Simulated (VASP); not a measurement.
# VASP 6.6.1 run: GeSe

INCAR

```
ISIF = 2
SIGMA = 0.02
EDIFF = 1E-7
NSW = 0
GGA = PE
NBANDS = 17
LREAL = .FALSE.
ISMEAR = -1
ENCUT = 520
LCHARG = .FALSE.
PREC = Accurate
IBRION = -1
NELM = 120
NELECT = 20.5
LASPH = .TRUE.
LWAVE = .FALSE.
```

KPOINTS

```
KPOINTS created by Atomic Simulation Environment
0
Gamma
8 8 8
0 0 0
```

POSCAR

```
Ge Se
 1.0000000000000000
     0.0000000000000000    2.7265638485000001    2.7265638485000001
     2.7265638485000001    0.0000000000000000    2.7265638485000001
     2.7265638485000001    2.7265638485000001    0.0000000000000000
 Ge  Se
   1   1
Cartesian
  0.0000000000000000  0.0000000000000000  0.0000000000000000
  2.7265638485000001  2.7265638485000001  2.7265638485000001
```

The recommended PBE PAW datasets give the neutral cell 20 valence electrons.

Command

```
mpirun -np 1 vasp_std
```

OSZICAR

```
N       E                     dE             d eps       ncg     rms          rms(c)
DAV:   1     0.122166586332E+03    0.12217E+03   -0.10013E+04  1067   0.259E+03
DAV:   2     0.873405010464E+01   -0.11343E+03   -0.10994E+03  1090   0.467E+02
DAV:   3    -0.456559221316E+01   -0.13300E+02   -0.13173E+02  1145   0.101E+02
DAV:   4    -0.487162561570E+01   -0.30603E+00   -0.30582E+00  1132   0.152E+01
DAV:   5    -0.487528864165E+01   -0.36630E-02   -0.36629E-02  1261   0.197E+00    0.486E+00
DAV:   6    -0.483705240530E+01    0.38236E-01   -0.18498E-01  1127   0.190E+00    0.301E+00
DAV:   7    -0.483736895811E+01   -0.31655E-03   -0.20262E-02  1199   0.743E-01    0.100E+00
DAV:   8    -0.483789681691E+01   -0.52786E-03   -0.12031E-03  1213   0.314E-01    0.663E-02
DAV:   9    -0.483799910184E+01   -0.10228E-03   -0.13141E-04  1255   0.108E-01    0.514E-02
DAV:  10    -0.483802271687E+01   -0.23615E-04   -0.28364E-05  1137   0.566E-02    0.125E-02
DAV:  11    -0.483802377645E+01   -0.10596E-05   -0.41043E-06  1360   0.377E-02    0.664E-03
DAV:  12    -0.483802335466E+01    0.42179E-06   -0.37152E-07  1101   0.470E-03    0.120E-03
DAV:  13    -0.483802321774E+01    0.13692E-06   -0.99807E-08   965   0.424E-03    0.343E-04
DAV:  14    -0.483802321966E+01   -0.19199E-08   -0.92924E-09   558   0.105E-03
   1 F= -.48380232E+01 E0= -.48368596E+01  d E =-.232729E-02
```

Standard output (part)

```
POSCAR found type information on POSCAR GeSe
 POSCAR found :  2 types and       2 ions
 LDA part: xc-table for (Slater+PW92), standard interpolation
 POSCAR, INCAR and KPOINTS ok, starting setup
 WAVECAR not read
 entering main loop
 the old and the new charge density differ
    0.486E+00
```

From OUTCAR

```
k-points           NKPTS =     29   k-points in BZ     NKDIM =     29   number of bands    NBANDS=     17

   NELECT =      20.5000    total number of electrons

   dimension x,y,z NGX =    30 NGY =   30 NGZ =   30
   dimension x,y,z NGXF=    60 NGYF=   60 NGZF=   60

  energy-cutoff  :      520.00
  volume of cell :       40.54
      direct lattice vectors                 reciprocal lattice vectors
     0.000000000  2.726563849  2.726563849    -0.183380998  0.183380998  0.183380998
     2.726563849  0.000000000  2.726563849     0.183380998 -0.183380998  0.183380998
     2.726563849  2.726563849  0.000000000     0.183380998  0.183380998 -0.183380998

 k-points in reciprocal lattice and weights: KPOINTS created by Atomic Simulation Env
   0.00000000  0.00000000  0.00000000       0.002
   0.12500000  0.00000000  0.00000000       0.016
   0.25000000  0.00000000  0.00000000       0.016
   0.37500000  0.00000000  0.00000000       0.016
   0.50000000  0.00000000  0.00000000       0.008
   0.12500000  0.12500000  0.00000000       0.012
   0.25000000  0.12500000  0.00000000       0.047
   0.37500000  0.12500000  0.00000000       0.047
   ...

 E-fermi :   7.1362

 k-point     1 :       0.0000    0.0000    0.0000
  band No.  band energies     occupation
      1     -18.5509      2.00000
      2     -18.5509      2.00000
      3     -18.5456      2.00000
      4     -18.5456      2.00000
      5     -18.5456      2.00000
      6      -9.5551      2.00000
      7       1.2134      2.00000
      8       3.5701      2.00000
      9       3.5701      2.00000
     10       3.5701      2.00000
     11      10.5985      0.00000
     12      10.5985      0.00000
     13      10.5985      0.00000
     14      11.8496      0.00000
     15      11.8496      0.00000
     16      11.8496      0.00000
     17      14.5332      0.00000

 k-point     2 :       0.1250    0.0000    0.0000
  band No.  band energies     occupation
      1     -18.5515      2.00000
      2     -18.5515      2.00000
      3     -18.5455      2.00000
      4     -18.5447      2.00000
      5     -18.5447      2.00000
      6      -9.3801      2.00000
      7       0.1436      2.00000
      8       3.5711      2.00000
      9       3.5711      2.00000
     10       4.3175      2.00000
     11       9.6293      0.00000
     12       9.6293      0.00000
     13       9.7193      0.00000
     14      11.9092      0.00000
     15      12.3132      0.00000
     16      12.3132      0.00000
     17      15.9004      0.00000

 k-point     3 :       0.2500    0.0000    0.0000
  band No.  band energies     occupation
      1     -18.5531      2.00000
      2     -18.5531      2.00000
      3     -18.5450      2.00000
      4     -18.5422      2.00000
      5     -18.5422      2.00000
      6      -8.8853      2.00000
      7      -1.6156      2.00000
      8       3.6069      2.00000
      9       3.6069      2.00000
     10       5.1881      2.00000
     11       8.1857      0.00000
     12       8.1857      0.00000
     13       8.3795      0.00000
     14      12.5221      0.00000
     15      13.5639      0.00000
     16      13.5639      0.00000
     17      18.6261      0.00000

 ...

  Total        7.9657379      7.9657379      7.9657379      0.0000000      0.0000000     -0.0000000
  in kB      314.8180218    314.8180218    314.8180218      0.0000000      0.0000000     -0.0000000
  external PRESSURE =     314.8180218 kB  Pullay stress =       0.0000000 kB

 POSITION                                       TOTAL-FORCE (eV/Angst)
 -----------------------------------------------------------------------------------
      0.00000      0.00000      0.00000         0.000000      0.000000      0.000000
      2.72656      2.72656      2.72656         0.000000      0.000000      0.000000
 -----------------------------------------------------------------------------------
    total drift:                               -0.000000      0.000000      0.000000

  FREE ENERGIE OF THE ION-ELECTRON SYSTEM (eV)
  ---------------------------------------------------
  free  energy   TOTEN  =        -4.8380232197 eV

  energy  without entropy=       -4.8356959336  energy(sigma->0) =       -4.83685958
```

It converged. Results: pressure 31.5 GPa.

The cell is charged and sits in a uniform background.

On sound settings PBE gives a gap of 0.46 eV on its mesh and a pressure of 8.4 GPa for the intended cell.

The run took about 18 s on one core of a shared host (Intel Xeon Platinum 8488C) and held 0.18 GiB at most.
